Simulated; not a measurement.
Molecular dynamics on a 1×1×1 supercell (4 atoms) of TlSbSe2 (ordering on rocksalt), relaxed with r2SCAN. Forces come from PBEsol: a Nosé-Hoover thermostat at fixed volume, 800 K, steps of 1 fs. Spin polarisation is off, nuclei are classical, and the run is far too short for thermal averages. The structure comes from a prototype and may be hypothetical.

```yaml
crystal:
  lattice:
    - [2.095686489, 1.2099451586, 7.5726801846]
    - [-2.095686489, 1.2099451586, 7.5726801846]
    - [0.0, -2.4198903171, 7.5726801846]
  atoms:
    - { symbol: Tl, position: [1.0, 0.0, 0.0] }
    - { symbol: Sb, position: [0.5, 0.5, 0.5] }
    - { symbol: Se, position: [0.2372774895, 0.2372774895, 0.2372774895] }
    - { symbol: Se, position: [0.7627225105, 0.7627225105, 0.7627225105] }
kpoints:
  mp_grid: { grid: [4, 4, 4] }
hamiltonian:
  xc: pbesol
scf:
  occupations: { method: fermi_dirac, width: 0.069 }
md:
  ensemble: nvt_nose_hoover
  temperature: 800
  timestep: 1.0
  n_steps: 30
  initial_velocities: maxwell_boltzmann
  seed: 6543
```

Command: `dft run input.yaml --threads 4 --pin off --max-ram 3686MiB --backend cpu --events-out ev --progress --plain --runs-dir out`. Wall time 94 s on 4 threads of Arm Neoverse N1, with other jobs on the host; peak host memory 0.54 GiB.

| step | t (fs) | T (K) | free energy F from step 0 (meV/atom) | kinetic energy (meV/atom) | largest force (eV/Å) |
| --- | --- | --- | --- | --- | --- |
| 0 | 0 | 800 | 0.0 | 77.6 | 0.07 |
| 1 | 1 | 801 | -0.1 | 77.6 | 0.05 |
| 2 | 2 | 801 | -0.1 | 77.6 | 0.05 |
| 3 | 3 | 800 | 0.0 | 77.6 | 0.05 |
| 4 | 4 | 799 | 0.1 | 77.5 | 0.07 |
| 5 | 5 | 797 | 0.3 | 77.3 | 0.09 |
| 6 | 6 | 795 | 0.5 | 77.1 | 0.11 |
| 7 | 7 | 792 | 0.8 | 76.8 | 0.13 |
| 8 | 8 | 788 | 1.1 | 76.4 | 0.15 |
| 9 | 9 | 784 | 1.5 | 76.0 | 0.18 |
| 10 | 10 | 780 | 1.9 | 75.6 | 0.20 |
| 11 | 11 | 775 | 2.4 | 75.1 | 0.22 |
| 12 | 12 | 769 | 3.0 | 74.6 | 0.24 |
| 13 | 13 | 763 | 3.6 | 74.0 | 0.26 |
| 14 | 14 | 757 | 4.2 | 73.4 | 0.29 |
| 15 | 15 | 750 | 4.9 | 72.7 | 0.31 |
| 16 | 16 | 743 | 5.6 | 72.0 | 0.33 |
| 17 | 17 | 735 | 6.3 | 71.2 | 0.35 |
| 18 | 18 | 727 | 7.1 | 70.5 | 0.37 |
| 19 | 19 | 718 | 8.0 | 69.6 | 0.39 |
| 20 | 20 | 709 | 8.8 | 68.8 | 0.41 |
| 21 | 21 | 700 | 9.7 | 67.9 | 0.43 |
| 22 | 22 | 691 | 10.7 | 67.0 | 0.45 |
| 23 | 23 | 681 | 11.6 | 66.0 | 0.46 |
| 24 | 24 | 671 | 12.6 | 65.1 | 0.48 |
| 25 | 25 | 661 | 13.6 | 64.1 | 0.50 |
| 26 | 26 | 650 | 14.6 | 63.1 | 0.52 |
| 27 | 27 | 640 | 15.7 | 62.0 | 0.53 |
| 28 | 28 | 629 | 16.8 | 61.0 | 0.55 |
| 29 | 29 | 618 | 17.9 | 59.9 | 0.57 |
| 30 | 30 | 607 | 19.0 | 58.8 | 0.58 |

The temperature goes from 800 K to 607 K in 30 fs. The thermostat hasn't had time to restore it. By the last step the atoms have moved 0.12 Å in the root mean square, the drift of the whole cell taken out, 0.17 Å at most.

Positions (Å) and forces (eV/Å) at step 30:
```
Tl   2.112   1.166   7.569     0.019   0.094   0.098
Sb   0.066   0.012  11.394    -0.074  -0.067  -0.311
Se  -0.084  -0.049   5.448     0.109   0.348  -0.229
Se  -0.061   0.144  17.224    -0.054  -0.376   0.442
```
